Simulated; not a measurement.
All numbers below come from an electronic-structure code, DFT PBE, scalar-relativistic, plane waves, PAW. All cells share a 420 eV cutoff and Γ-centred k meshes spaced at most about 0.3 Å⁻¹ (about 0.25 or finer for metals, 2π included). Spin is collinear in cells that carry moments; the others ran without spin or lost their moments.

Temperature and zero-point effects are left out.

Two relaxed structures of Ti2RuO6:

A. (no moments)

```yaml
crystal:
  lattice:
    - [4.84967, -2.87818, 0.00000]
    - [4.84967, 2.87818, 0.00000]
    - [-0.17627, 0.00000, 6.30615]
  atoms:
    - { symbol: Ti, position: [0.47876, 0.99475, 0.16390] }
    - { symbol: Ti, position: [0.00525, 0.52124, 0.83610] }
    - { symbol: Ru, position: [0.50692, 0.49308, 0.50000] }
    - { symbol: O, position: [0.18707, 0.23706, 0.01630] }
    - { symbol: O, position: [0.57403, 0.16959, 0.36697] }
    - { symbol: O, position: [0.25227, 0.59766, 0.71018] }
    - { symbol: O, position: [0.83041, 0.42597, 0.63303] }
    - { symbol: O, position: [0.40234, 0.74773, 0.28982] }
    - { symbol: O, position: [0.76294, 0.81293, 0.98370] }
```

B. (parallel moments up to 0.9 μB)

```yaml
crystal:
  lattice:
    - [7.20584, -1.48643, 0.00000]
    - [7.20584, 1.48643, 0.00000]
    - [-0.15184, 0.00000, 4.78131]
  atoms:
    - { symbol: Ti, position: [0.34108, 0.34108, 0.98723] }
    - { symbol: Ti, position: [0.65892, 0.65892, 0.01277] }
    - { symbol: Ru, position: [0.00000, 0.00000, 0.50000] }
    - { symbol: O, position: [0.43711, 0.43711, 0.69710] }
    - { symbol: O, position: [0.77712, 0.77712, 0.80298] }
    - { symbol: O, position: [0.09955, 0.09955, 0.80125] }
    - { symbol: O, position: [0.90045, 0.90045, 0.19875] }
    - { symbol: O, position: [0.22288, 0.22288, 0.19702] }
    - { symbol: O, position: [0.56289, 0.56289, 0.30290] }
```

Task: Which form is favoured at zero pressure, and by what margin per atom?

Result: B is lower, by 178 meV/atom. A has space group C2 (No. 5), 19.6 Å³/atom and a gap of 0.21 eV on its mesh; B has space group C2/m (No. 12), 11.4 Å³/atom and no gap. Counting O atoms around Ru and Ti (those within 1.25 times the shortest such distance or 1.15 times the sum of covalent radii, 1.27 where that leaves under three), A has Ti 4, Ru 4 and B has Ti 6, Ru 6. Their magnetic states differ too, which can make part of the margin. The denser one is the lower, and pressure would at first widen the difference. In A, Ti is surrounded by 4 O at 1.81–1.84 Å; Ru has 4 O at 1.85–1.86 Å; O on its first site has 2 Ti at 1.81–1.84 Å; 2 more sites not described. In B, around Ti lie 6 O at 1.95–2.00 Å; Ru has 6 O at 1.99–2.00 Å; O on its first site is surrounded by 1 Ti at 1.99 Å and 2 Ru at 1.99 Å; 2 more sites not described. Both come from invented guesses. Shaken at random and relaxed again, B came back. Checks on A: no imaginary mode at Γ (other wave vectors untested).

Kohn–Sham gaps at this level usually fall short of measured ones. The magnetic state reached may not be the lowest. Cells without such a test can be saddle points. Some structure types and database cells were kept out of the candidates from the start, so a known form may be missing.
